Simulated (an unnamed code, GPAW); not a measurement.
## Geometry or basis: what sets the conductance of butadiene-1,4-dithiol between two Ag chains

How well does butadiene-1,4-dithiol between two Ag chains conduct once its atoms have relaxed, and how much do cheaper levels lose?

Method: unnamed-code plane waves; relaxation of the junction with the lead ends held, in the first sound run; inputs show where later runs differ, in GPAW 26.7.0 and the unnamed code.

### Step 1. Starting point

The cell holds 24 atoms: 14 Ag, 2 S, 4 H and 4 C. Its edges and angles: a = 11.055 Å, b = 9.000 Å, c = 43.219 Å, α = 90.0°, β = 90.0°, γ = 90.0°. Regions: left lead, 7 atoms (7 Ag); channel, 10 atoms (2 S, 4 H and 4 C); right lead, 7 atoms (7 Ag). Vacuum lies along a and b. The structure is stacked along c, and the current runs across the ab planes.

### Step 2. Relaxing the atoms

Transmission follows bond lengths closely, so the atoms between the held lead ends are relaxed first, from a slightly shaken start that lets symmetry break.

Contents of input.yaml:

```yaml
crystal:
  lattice:
    - [11.054773376, 0.0, 0.0]
    - [0.0, 9.0, 0.0]
    - [0.0, 0.0, 43.2194036356]
  atoms:
    - { symbol: Ag, position: [0.5, 0.5, 0.030773215] }
    - { symbol: Ag, position: [0.5, 0.5, 0.092319645] }
    - { symbol: Ag, position: [0.5, 0.5, 0.153866075] }
    - { symbol: Ag, position: [0.5, 0.5, 0.215412505] }
    - { symbol: Ag, position: [0.5, 0.5, 0.2769589349] }
    - { symbol: Ag, position: [0.5036656038, 0.5011436353, 0.3376980955] }
    - { symbol: Ag, position: [0.499492294, 0.4988684513, 0.3998937574] }
    - { symbol: S, position: [0.3298104153, 0.4957359265, 0.4361636778] }
    - { symbol: H, position: [0.5539304246, 0.4993714989, 0.4677000268] }
    - { symbol: C, position: [0.3698678617, 0.4976958844, 0.4754188278] }
    - { symbol: C, position: [0.4843557762, 0.4968180486, 0.4838219498] }
    - { symbol: H, position: [0.2917357584, 0.5014462792, 0.4897788363] }
    - { symbol: H, position: [0.7073120835, 0.4940973072, 0.510051074] }
    - { symbol: C, position: [0.5173751212, 0.5045213044, 0.5157144693] }
    - { symbol: C, position: [0.6262496085, 0.4954340295, 0.5256406756] }
    - { symbol: H, position: [0.4483382461, 0.5019058882, 0.5338263183] }
    - { symbol: S, position: [0.6694275507, 0.4982271974, 0.5642762768] }
    - { symbol: Ag, position: [0.5031734336, 0.4981174059, 0.5997462719] }
    - { symbol: Ag, position: [0.5043988841, 0.49709086, 0.6614718513] }
    - { symbol: Ag, position: [0.5, 0.5, 0.7230410651] }
    - { symbol: Ag, position: [0.5, 0.5, 0.784587495] }
    - { symbol: Ag, position: [0.5, 0.5, 0.846133925] }
    - { symbol: Ag, position: [0.5, 0.5, 0.907680355] }
    - { symbol: Ag, position: [0.5, 0.5, 0.969226785] }
kpoints:
  mp_grid: { grid: [1, 1, 2] }
hamiltonian:
  xc: pbe
scf:
  occupations: { method: fermi_dirac, width: 0.1 }
relax:
  f_tol: 0.03
  max_steps: 80
  constraints: [{ sites: [0, 1, 2, 3, 4, 19, 20, 21, 22, 23] }]
```

Command:

```bash
$ dft run input.yaml --threads 4 --pin off --max-ram 8192MiB --backend cpu --events-out ev --progress --plain --runs-dir out
```

Numbers of over 12 decimals in the logs are rounded to 6 here.

The log of the run:

```text
Engine: dft, aarch64-unknown-linux-gnu
Pseudopotentials: kind: paw
Pseudopotential: Ag, paw, valence charge 19, recommended cutoff 420 eV (normal), Ag.paw
Pseudopotential: S, paw, valence charge 6, recommended cutoff 420 eV (normal), S.paw
Pseudopotential: H, paw, valence charge 1, recommended cutoff 420 eV (normal), H.paw
Pseudopotential: C, paw, valence charge 4, recommended cutoff 420 eV (normal), C.paw
Functional definition: PBE
  parameter kappa = 0.804
  parameter beta = 0.066725
  exchange = pbe_x(kappa = kappa, mu = beta*pi^2/3)
  correlation = pbe_c(beta = beta)
Crystal: 24 atoms, lattice volume = 4300.026 Å³
Basis set: ecut = 420 eV, 83999 PW (Γ), exchange–correlation on 150×128×600 points (8 copies of the dense FFT grid, shifted against one another)
Bands: 179, of which v1, the nominal top of the filled ones, is band 149 counted from 1 (148 counted from 0)
Symmetry: 1 space group operations
Space group: P1 (ITA 1), of the structure as read, at distance tolerance 1.6e-4 Å
k-points: 2
Non-local potential: Ag, projectors of the file, l = 0: 3, l = 1: 2, l = 2: 2, l = 3: 1
Non-local potential: S, projectors of the file, l = 0: 2, l = 1: 2, l = 2: 2
Non-local potential: H, projectors of the file, l = 0: 2, l = 1: 1
Non-local potential: C, projectors of the file, l = 0: 2, l = 1: 2, l = 2: 1
PAW form: soft (Blöchl's): semilocal exchange-correlation on the pseudo side does not see the compensation charge
PAW one-centre angular grid: Ag, 590 points (default); XC on 64 Gauss nodes
PAW one-centre angular grid: S, 110 points (default); XC on 64 Gauss nodes
PAW one-centre angular grid: H, 110 points (default); XC on 64 Gauss nodes
PAW one-centre angular grid: C, 110 points (default); XC on 64 Gauss nodes
Initial density: superposition of atomic densities (neutral atoms: chi_scale 0, normalization atom), corrected by the library's trained network
Initial wavefunctions: pseudopotential atomic-orbital guess
Functional: x = pbe(κ = 0.804, μ = 0.219515), c = pbe(β = 0.066725)
SCF iter   1: F=—  HF=-109118.857548 eV  |F-HF|=—  |Δ(HF+E_count)|=         —  Δρ=1.43e-3  dr2=4.46e-1  ethr=1.77e-3  ⟨swp⟩=8.5  Hψ=1604  notcnv=0  defer=12
preconditioner: auto → LDOS  [metal: Δε(μ)=0.031 eV  Ē_g=6.927 eV  σ=0.100 eV  W_gap=0.08  n_scr=390 (ndim 8)  ℏωp=7.7 eV  f_vac=0.805  D(μ)=11.14/eV (n_scr^D=18)  β→1.0]
SCF iter   2: F=—  HF=-109118.867201 eV  |F-HF|=—  |Δ(HF+E_count)|=   9.65e-3  Δρ=1.43e-3  dr2=1.30e-1  ethr=1.50e-4  ⟨swp⟩=2.5  Hψ=615  notcnv=0  defer=33
SCF iter   3: F=—  HF=-109118.853875 eV  |F-HF|=—  |Δ(HF+E_count)|=   1.33e-2  Δρ=7.53e-4  dr2=3.35e-2  ethr=4.36e-5  ⟨swp⟩=2.0  Hψ=613  notcnv=0  defer=33
SCF iter   4: F=—  HF=-109118.847472 eV  |F-HF|=—  |Δ(HF+E_count)|=   6.40e-3  Δρ=1.97e-4  dr2=4.72e-3  ethr=1.12e-5  ⟨swp⟩=2.0  Hψ=489  notcnv=0  defer=33
SCF iter   5: F=—  HF=-109118.847149 eV  |F-HF|=—  |Δ(HF+E_count)|=   3.23e-4  Δρ=1.50e-4  dr2=2.09e-3  ethr=1.58e-6  ⟨swp⟩=2.0  Hψ=597  notcnv=0  defer=29
SCF iter   6: F=—  HF=-109118.847041 eV  |F-HF|=—  |Δ(HF+E_count)|=   1.09e-4  Δρ=8.83e-5  dr2=7.72e-4  ethr=7.03e-7  ⟨swp⟩=2.0  Hψ=501  notcnv=0  defer=29
SCF iter   7: F=—  HF=-109118.847006 eV  |F-HF|=—  |Δ(HF+E_count)|=   3.51e-5  Δρ=5.68e-5  dr2=3.32e-4  ethr=2.59e-7  ⟨swp⟩=2.0  Hψ=499  notcnv=0  defer=29
SCF iter   8: F=—  HF=-109118.846965 eV  |F-HF|=—  |Δ(HF+E_count)|=   4.06e-5  Δρ=2.59e-5  dr2=5.62e-5  ethr=1.11e-7  ⟨swp⟩=2.0  Hψ=510  notcnv=0  defer=29
SCF iter   9: F=-109118.846972 eV  HF=-109118.846963 eV  |F-HF|=9.23e-6  |Δ(HF+E_count)|=   1.97e-6  Δρ=1.09e-5  dr2=6.86e-6  ethr=7.55e-9  ⟨swp⟩=4.0  Hψ=1148  notcnv=0
SCF 1 converged in 9 iterations: F = -109118.846972 eV  dr2 = 6.86e-6
  greatest PAW one-centre occupation: 1.000 electrons in one spin orbital (limit 2), on the Ag atom at site 18 (counted from 0), in its partial waves of l = 0
relax step   1: F+E_penalty+E_count = -109118.84697233 eV  Δ(F+E_penalty+E_count) = +0.000e0 eV  max|allowed force component| = 5.757e0 eV/Å  Δτ_max = 0.0000 Å  (9 SCF iters, dr2 threshold 2.25e-5 eV, accepted)
Initial density: handed on by an earlier stage of this run
Initial wavefunctions: those handed on with the density
iter 1 solved again at ethr=6.45e-4 eV; its pass at ethr=3.10e-3 eV (dr2=1.92e0 eV) is discarded
SCF iter   1: F=—  HF=-109119.504334 eV  |F-HF|=—  |Δ(HF+E_count)|=         —  Δρ=3.58e-3  dr2=1.54e0  ethr=6.45e-4  ⟨swp⟩=1.0  Hψ=1171  notcnv=0  defer=29
preconditioner: auto → LDOS  [metal: Δε(μ)=0.116 eV  Ē_g=6.841 eV  σ=0.100 eV  W_gap=0.28  n_scr=390 (ndim 8)  ℏωp=7.7 eV  f_vac=0.805  D(μ)=10.56/eV (n_scr^D=18)  β→1.0]
SCF iter   2: F=—  HF=-109119.388993 eV  |F-HF|=—  |Δ(HF+E_count)|=   1.15e-1  Δρ=1.35e-3  dr2=8.48e-2  ethr=5.18e-4  ⟨swp⟩=2.0  Hψ=540  notcnv=0  defer=29
SCF iter   3: F=—  HF=-109119.394698 eV  |F-HF|=—  |Δ(HF+E_count)|=   5.70e-3  Δρ=7.57e-4  dr2=3.70e-2  ethr=2.84e-5  ⟨swp⟩=3.0  Hψ=733  notcnv=0  defer=29
SCF iter   4: F=—  HF=-109119.388810 eV  |F-HF|=—  |Δ(HF+E_count)|=   5.89e-3  Δρ=2.75e-4  dr2=7.04e-3  ethr=1.24e-5  ⟨swp⟩=2.0  Hψ=627  notcnv=0  defer=29
SCF iter   5: F=—  HF=-109119.388755 eV  |F-HF|=—  |Δ(HF+E_count)|=   5.58e-5  Δρ=1.85e-4  dr2=3.32e-3  ethr=2.36e-6  ⟨swp⟩=2.0  Hψ=511  notcnv=0  defer=29
SCF iter   6: F=—  HF=-109119.388930 eV  |F-HF|=—  |Δ(HF+E_count)|=   1.76e-4  Δρ=1.28e-4  dr2=1.57e-3  ethr=1.12e-6  ⟨swp⟩=3.0  Hψ=536  notcnv=0  defer=29
SCF iter   7: F=—  HF=-109119.388774 eV  |F-HF|=—  |Δ(HF+E_count)|=   1.56e-4  Δρ=5.94e-5  dr2=3.06e-4  ethr=5.27e-7  ⟨swp⟩=2.0  Hψ=575  notcnv=0  defer=29
SCF iter   8: F=-109119.388711 eV  HF=-109119.388732 eV  |F-HF|=2.11e-5  |Δ(HF+E_count)|=   4.17e-5  Δρ=3.30e-5  dr2=7.92e-5  ethr=3.36e-8  ⟨swp⟩=3.0  Hψ=1375  notcnv=0
SCF 2 converged in 8 iterations: F = -109119.388711 eV  dr2 = 7.92e-5
relax step   2: F+E_penalty+E_count = -109119.38871130 eV  Δ(F+E_penalty+E_count) = -5.417e-1 eV  max|allowed force component| = 2.031e0 eV/Å  Δτ_max = 0.1920 Å  (8 SCF iters, dr2 threshold 1.00e-4 eV, accepted)
SCF iter   1: F=—  HF=-109119.526295 eV  |F-HF|=—  |Δ(HF+E_count)|=         —  Δρ=1.45e-3  dr2=2.35e-1  ethr=2.24e-3  ⟨swp⟩=4.0  Hψ=855  notcnv=0  defer=24
preconditioner: auto → LDOS  [metal: Δε(μ)=0.031 eV  Ē_g=6.865 eV  σ=0.100 eV  W_gap=0.08  n_scr=390 (ndim 8)  ℏωp=7.7 eV  f_vac=0.805  D(μ)=11.30/eV (n_scr^D=18)  β→1.0]
SCF iter   2: F=—  HF=-109119.515889 eV  |F-HF|=—  |Δ(HF+E_count)|=   1.04e-2  Δρ=8.04e-4  dr2=4.12e-2  ethr=7.89e-5  ⟨swp⟩=2.0  Hψ=695  notcnv=0  defer=24
SCF iter   3: F=—  HF=-109119.508592 eV  |F-HF|=—  |Δ(HF+E_count)|=   7.30e-3  Δρ=3.37e-4  dr2=7.45e-3  ethr=1.38e-5  ⟨swp⟩=2.0  Hψ=629  notcnv=0  defer=24
[...]
relax step   6: F+E_penalty+E_count = -109119.75754315 eV  Δ(F+E_penalty+E_count) = -5.127e-2 eV  max|allowed force component| = 1.855e-1 eV/Å  Δτ_max = 0.1950 Å  (7 SCF iters, dr2 threshold 8.96e-6 eV, accepted)
relax step   7: F+E_penalty+E_count = -109119.78358732 eV  Δ(F+E_penalty+E_count) = -2.604e-2 eV  max|allowed force component| = 8.208e-2 eV/Å  Δτ_max = 0.2000 Å  (9 SCF iters, dr2 threshold 8.25e-6 eV, accepted)
relax step   8: F+E_penalty+E_count = -109119.80016722 eV  Δ(F+E_penalty+E_count) = -1.658e-2 eV  max|allowed force component| = 5.815e-2 eV/Å  Δτ_max = 0.1948 Å  (10 SCF iters, dr2 threshold 1.32e-6 eV, accepted)
relax step   9: F+E_penalty+E_count = -109119.80875870 eV  Δ(F+E_penalty+E_count) = -8.591e-3 eV  max|allowed force component| = 9.088e-2 eV/Å  Δτ_max = 0.1921 Å  (12 SCF iters, accepted)
relax step  10: F+E_penalty+E_count = -109119.81263232 eV  Δ(F+E_penalty+E_count) = -3.874e-3 eV  max|allowed force component| = 7.047e-2 eV/Å  Δτ_max = 0.0848 Å  (8 SCF iters, dr2 threshold 4.15e-6 eV, accepted)
relax step  11: F+E_penalty+E_count = -109119.81314051 eV  Δ(F+E_penalty+E_count) = -5.082e-4 eV  max|allowed force component| = 1.031e-1 eV/Å  Δτ_max = 0.0624 Å  (8 SCF iters, dr2 threshold 2.99e-6 eV, accepted)
relax step  12: F+E_penalty+E_count = -109119.81477527 eV  Δ(F+E_penalty+E_count) = -1.635e-3 eV  max|allowed force component| = 2.820e-2 eV/Å  Δτ_max = 0.0261 Å  (5 SCF iters, dr2 threshold 6.39e-6 eV, accepted)
relax step  13: F+E_penalty+E_count = -109119.81477847 eV  Δ(F+E_penalty+E_count) = -3.200e-6 eV  max|allowed force component| = 2.740e-2 eV/Å  Δτ_max = 0.0000 Å  (6 SCF iters, accepted)
relax step  14: F+E_penalty+E_count = -109119.81500283 eV  Δ(F+E_penalty+E_count) = -2.244e-4 eV  max|allowed force component| = 1.022e-2 eV/Å  Δτ_max = 0.0242 Å  (8 SCF iters, accepted)
relax step  15: F+E_penalty+E_count = -109119.81533599 eV  Δ(F+E_penalty+E_count) = -3.332e-4 eV  max|allowed force component| = 2.337e-2 eV/Å  Δτ_max = 0.0808 Å  (10 SCF iters, accepted)
SCF iter   1: F=—  HF=-109119.816981 eV  |F-HF|=—  |Δ(HF+E_count)|=         —  Δρ=4.36e-4  dr2=4.88e-3  ethr=1.73e-5  ⟨swp⟩=4.0  Hψ=956  notcnv=0  defer=33
preconditioner: auto → LDOS  [metal: Δε(μ)=0.020 eV  Ē_g=6.851 eV  σ=0.100 eV  W_gap=0.05  n_scr=390 (ndim 8)  ℏωp=7.7 eV  f_vac=0.804  D(μ)=10.99/eV (n_scr^D=18)  β→1.0]
SCF iter   2: F=—  HF=-109119.816697 eV  |F-HF|=—  |Δ(HF+E_count)|=   2.83e-4  Δρ=2.12e-4  dr2=2.77e-3  ethr=1.64e-6  ⟨swp⟩=3.0  Hψ=727  notcnv=0  defer=33
SCF iter   3: F=—  HF=-109119.815985 eV  |F-HF|=—  |Δ(HF+E_count)|=   7.12e-4  Δρ=4.44e-5  dr2=1.21e-4  ethr=9.28e-7  ⟨swp⟩=2.0  Hψ=573  notcnv=0  defer=33
SCF iter   4: F=—  HF=-109119.815929 eV  |F-HF|=—  |Δ(HF+E_count)|=   5.62e-5  Δρ=1.36e-5  dr2=1.56e-5  ethr=4.07e-8  ⟨swp⟩=2.5  Hψ=576  notcnv=0  defer=33
SCF iter   5: F=—  HF=-109119.815498 eV  |F-HF|=—  |Δ(HF+E_count)|=   4.32e-4  Δρ=7.91e-6  dr2=6.32e-6  ethr=5.23e-9  ⟨swp⟩=2.0  Hψ=558  notcnv=0  defer=33
SCF iter   6: F=—  HF=-109119.815498 eV  |F-HF|=—  |Δ(HF+E_count)|=   8.42e-7  Δρ=5.32e-6  dr2=3.61e-6  ethr=2.12e-9  ⟨swp⟩=2.0  Hψ=553  notcnv=0  defer=33
SCF iter   7: F=—  HF=-109119.815499 eV  |F-HF|=—  |Δ(HF+E_count)|=   4.14e-7  Δρ=3.36e-6  dr2=1.66e-6  ethr=1.21e-9  ⟨swp⟩=2.0  Hψ=419  notcnv=0  defer=33
SCF iter   8: F=—  HF=-109119.815499 eV  |F-HF|=—  |Δ(HF+E_count)|=   1.65e-7  Δρ=1.70e-6  dr2=4.15e-7  ethr=5.58e-10  ⟨swp⟩=2.0  Hψ=501  notcnv=0  defer=33
SCF iter   9: F=-109119.815499 eV  HF=-109119.815499 eV  |F-HF|=4.08e-8  |Δ(HF+E_count)|=   5.87e-8  Δρ=1.01e-6  dr2=7.69e-8  ethr=3.36e-11  ⟨swp⟩=3.0  Hψ=1312  notcnv=0
SCF 16 converged in 9 iterations: F = -109119.815499 eV  dr2 = 7.69e-8
relax step  16: F+E_penalty+E_count = -109119.81549894 eV  Δ(F+E_penalty+E_count) = -1.630e-4 eV  max|allowed force component| = 2.856e-2 eV/Å  Δτ_max = 0.0551 Å  (9 SCF iters, accepted)
SCF converged after 9 iterations
Free energy (F): -109119.815499 eV
Harris-Foulkes:  -109119.815499 eV  (|F-HF|=4.08e-8)
Internal energy: -109119.488575 eV  (E = F + TS)
E sigma→0 (E₀):  -109119.652037 eV
Entropy (-TS):   -0.326924 eV (-13.622 meV/atom)
Fermi energy:    -3.520081 eV
--- Per-component energies (eV) ---
  E_band       = -8768.460845
  E_kinetic    = 8019.886007
  E_local      = -106545.787496  (includes V_loc(G=0)·N_el)
  E_nonlocal   = 1317.604917
  E_hartree    = 48999.054406
  E_xc         = -2977.320494
  E_vxc        = -3699.124085  (∫ρ·V_xc dr)
  E_paw        = -56260.929074  (= ΣΔE_a)
  E_vpaw       = -5859.122352  (= ΣTr[D̂ρ^β])
  E_aug_tail   = -0.001000  (compensation charges beyond the density's cutoff)
  E_ewald      = -1671.995841
  E_smearing   = -0.326924  (= −TS)
  E_closure    = -0.000000  (closes the sum)
  Σ components = -109119.815499   (vs F -109119.815499, Δ=0.00e0)
--- Forces (eV/Å), atoms counted from 1 ---
  atom   1  Ag     0.00019100     0.00001564    -0.01751961
  atom   2  Ag    -0.00042729    -0.00003073     0.01855981
  atom   3  Ag    -0.00602720    -0.00051797    -0.01829653
  atom   4  Ag     0.02687719     0.00219717     0.03399541
  atom   5  Ag    -0.02413254    -0.00166111     0.24579486
  atom   6  Ag    -0.00044261    -0.00060214    -0.00067885
  atom   7  Ag    -0.00254507    -0.00082069     0.00095785
  atom   8  S      0.00388159     0.00037795    -0.02010908
  atom   9  H      0.01038337     0.00045684    -0.00928495
  atom  10  C     -0.00827126     0.00152946     0.00798993
  atom  11  C      0.00148241     0.00069682     0.00332401
  atom  12  H     -0.00990528    -0.00213920     0.01092365
  atom  13  H      0.01500820    -0.00183326    -0.01364609
  atom  14  C     -0.01314760    -0.00614175    -0.00498030
  atom  15  C      0.01409903     0.00867537    -0.00839568
  atom  16  H     -0.00842248     0.00066041     0.00665696
  atom  17  S     -0.00659464    -0.00314427     0.02856375
  atom  18  Ag    -0.00127501     0.00113916     0.00661907
  atom  19  Ag     0.00791078     0.00318206     0.00029510
  atom  20  Ag     0.02164826     0.00184886    -0.25378099
  atom  21  Ag    -0.02627809    -0.00519637    -0.03431200
  atom  22  Ag     0.00575647     0.00128569     0.01840686
  atom  23  Ag     0.00042486     0.00007550    -0.01858984
  atom  24  Ag    -0.00018140    -0.00004329     0.01753298
  max |Σ_I F_I| component: 2.63e-5 eV/Å
--- Relaxed structure (16 steps of the walk, 16 accepted, 0 SCFs on fresh bases) ---
  F+E_penalty+E_count = -109119.81549894 eV   max|allowed force component| = 2.856e-2 eV/Å
  atoms:
    - { symbol: Ag, position: [0.500000, 0.5, 0.030773] }
    - { symbol: Ag, position: [0.500000, 0.5, 0.092319645] }
    - { symbol: Ag, position: [0.500000, 0.5, 0.153866075] }
    - { symbol: Ag, position: [0.500000, 0.5, 0.215413] }
    - { symbol: Ag, position: [0.500000, 0.5, 0.2769589349] }
    - { symbol: Ag, position: [0.590386, 0.509481, 0.335187] }
    - { symbol: Ag, position: [0.474618, 0.499816, 0.389937] }
    - { symbol: S, position: [0.333581, 0.494587, 0.432491] }
    - { symbol: H, position: [0.572255, 0.500190, 0.468766] }
    - { symbol: C, position: [0.378436, 0.496569, 0.470001] }
    - { symbol: C, position: [0.492306, 0.499046, 0.483665] }
    - { symbol: H, position: [0.300879, 0.495573, 0.485811] }
    - { symbol: H, position: [0.700007, 0.504004, 0.513817] }
    - { symbol: C, position: [0.508662, 0.500225, 0.516017] }
    - { symbol: C, position: [0.622556, 0.502884, 0.529654] }
    - { symbol: H, position: [0.428737, 0.499013, 0.530928] }
    - { symbol: S, position: [0.667642, 0.505714, 0.567138] }
    - { symbol: Ag, position: [0.526856, 0.497353, 0.609734] }
    - { symbol: Ag, position: [0.412318, 0.477173, 0.664617] }
    - { symbol: Ag, position: [0.500000, 0.5, 0.7230410651] }
    - { symbol: Ag, position: [0.500000, 0.5, 0.784587495] }
    - { symbol: Ag, position: [0.500000, 0.5, 0.846133925] }
    - { symbol: Ag, position: [0.500000, 0.5, 0.907680355] }
    - { symbol: Ag, position: [0.500000, 0.5, 0.969227] }
```

Wall time 7.4 min (4 threads of Arm Neoverse V1, shared host); peak memory 6.5 GiB; 29 min of CPU time.

Step by step:

| step | energy less that of the first step (eV) | largest force component (eV/Å) |
| --- | --- | --- |
| 1 | 0.0000 | 5.7572 |
| 2 | -0.5417 | 2.0306 |
| 3 | -0.6607 | 1.2523 |
| 4 | -0.7771 | 0.2666 |
| 5 | -0.8593 | 0.3787 |
| 6 | -0.9106 | 0.1855 |
| 7 | -0.9366 | 0.0821 |
| 8 | -0.9532 | 0.0582 |
| 9 | -0.9618 | 0.0909 |
| 10 | -0.9657 | 0.0705 |
| 11 | -0.9662 | 0.1031 |
| 12 | -0.9678 | 0.0282 |
| 13 | -0.9678 | 0.0274 |
| 14 | -0.9680 | 0.0102 |
| 15 | -0.9684 | 0.0234 |
| 16 | -0.9685 | 0.0286 |

The atoms that moved most (Å):

| atom | dx | dy | dz | length |
| --- | --- | --- | --- | --- |
| Ag19 | -1.018 | -0.179 | 0.136 | 1.042 |
| Ag6 | 0.959 | 0.075 | -0.109 | 0.968 |
| Ag7 | -0.275 | 0.009 | -0.430 | 0.511 |
| Ag18 | 0.262 | -0.007 | 0.432 | 0.505 |
| C10 | 0.095 | -0.010 | -0.234 | 0.253 |
| H16 | -0.217 | -0.026 | -0.125 | 0.252 |
| H9 | 0.203 | 0.007 | 0.046 | 0.208 |
| H12 | 0.101 | -0.053 | -0.171 | 0.206 |

Final coordinates:

```cif
data_structure
_symmetry_space_group_name_H-M 'P 1'
_symmetry_Int_Tables_number 1
_cell_length_a 11.0548
_cell_length_b 9.0000
_cell_length_c 43.2194
_cell_angle_alpha 90.000
_cell_angle_beta 90.000
_cell_angle_gamma 90.000
_cell_volume 4300.03
loop_
_atom_site_label
_atom_site_type_symbol
_atom_site_fract_x
_atom_site_fract_y
_atom_site_fract_z
_atom_site_occupancy
Ag1 Ag 0.50000 0.50000 0.03077 1
Ag2 Ag 0.50000 0.50000 0.09232 1
Ag3 Ag 0.50000 0.50000 0.15387 1
Ag4 Ag 0.50000 0.50000 0.21541 1
Ag5 Ag 0.50000 0.50000 0.27696 1
Ag6 Ag 0.59039 0.50948 0.33519 1
Ag7 Ag 0.47462 0.49982 0.38994 1
S8 S 0.33358 0.49459 0.43249 1
H9 H 0.57226 0.50019 0.46877 1
C10 C 0.37844 0.49657 0.47000 1
C11 C 0.49231 0.49905 0.48366 1
H12 H 0.30088 0.49557 0.48581 1
H13 H 0.70001 0.50400 0.51382 1
C14 C 0.50866 0.50022 0.51602 1
C15 C 0.62256 0.50288 0.52965 1
H16 H 0.42874 0.49901 0.53093 1
S17 S 0.66764 0.50571 0.56714 1
Ag18 Ag 0.52686 0.49735 0.60973 1
Ag19 Ag 0.41232 0.47717 0.66462 1
Ag20 Ag 0.50000 0.50000 0.72304 1
Ag21 Ag 0.50000 0.50000 0.78459 1
Ag22 Ag 0.50000 0.50000 0.84613 1
Ag23 Ag 0.50000 0.50000 0.90768 1
Ag24 Ag 0.50000 0.50000 0.96923 1
```

This step gave:

| Quantity | Value |
| --- | --- |
| free energy | -109119.8155 eV |
| smearing term TS | 0.3269 eV |
| symmetry operations | 1 |

The relaxation lowered the energy of the cell by 0.969 eV.

(Part 1 of 4 ends here.)

[Logs are printed without paths, hosts, clocks, repeated set-up lines and the standing remarks that a program may print on its own settings, such as how far it seeks lower states.]

[Hosts, paths, dates, database ids (printed as entryN), source tags and the programs' standing remarks are cut or masked in the printed files.]
